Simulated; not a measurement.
## BaBr2 (2H monolayer) by several functionals

All numbers come from a PAW code. Note: simulated data, non-magnetic, for a generated structure that need not be the stable one.

BaBr2 (2H monolayer), relaxed with r2SCAN. The sheet's in-plane cell has a = 4.650 Å, b = 4.650 Å (γ = 120.0°), and its outermost atoms lie 3.67 Å apart along the normal. Ba has 6 Br at 3.25 Å; Br has 3 Ba at 3.25 Å.

```xyz
3
Lattice="4.6499 0.0000 0.0000 -2.3250 4.0269 0.0000 0.0000 0.0000 32.1952" Properties=species:S:1:pos:R:3 pbc="T T F"
Ba    0.0000    2.6846    9.0000
Br    2.3250    1.3423   10.8358
Br    2.3250    1.3423    7.1642
```
Two periodic directions, a and b.

Relaxed lattice by functional, symmetry kept:

| functional | k mesh | a (Å) | thickness (Å) |
| --- | --- | --- | --- |
| PBE | 6×6×1 | 4.672 | 3.67 |
| r2SCAN | 6×6×1 | 4.650 | 3.67 |
| PBEsol | 6×6×1 | 4.579 | 3.62 |
| LDA | 6×6×1 | 4.500 | 3.61 |

On this one geometry the levels give:

| level | k mesh | gap (eV) | kind | edges | least direct gap (eV) | rough cost |
| --- | --- | --- | --- | --- | --- | --- |
| LDA | 6×6×1 | 4.02 | indirect | (-0.104, 0.229, 0) → Γ | 4.05 | 25 core-seconds |
| PBE+SOC | 6×6×1 | 4.21 | indirect | (-0.104, 0.229, 0) → Γ–M (0.85) | 4.26 | 2.8 core-minutes |
| r2SCAN | 6×6×1 | 4.63 | indirect | (-0.104, 0.229, 0) → Γ–M (0.85) | 4.69 | 70 core-seconds |

Wave cutoffs: 420 eV, 500 eV (r2SCAN).
Points off the special ones are mesh points or PBE's searched band edges, reused at the other levels. PBE's own run along the path (4.26 eV) came before the search for the edges and missed one, so it isn't listed.
Costs come from shared machines and give only the order. The runs had 4 threads of Arm Neoverse N1, on a shared host.

With r2SCAN the valence top lies at k = (-0.104, 0.229, 0) and the conduction bottom at Γ–M (0.85 of the way from Γ), 4.63 eV higher; the smallest vertical gap, at Γ–M (0.70 of the way from Γ), is 4.69 eV.

Direct and least gap lie within 0.04 eV at some levels, so the kind of gap isn't settled.

Only the levels marked +SOC include spin-orbit coupling.

Coordinates of k points refer to the reciprocal vectors of the primitive cell of the runs.
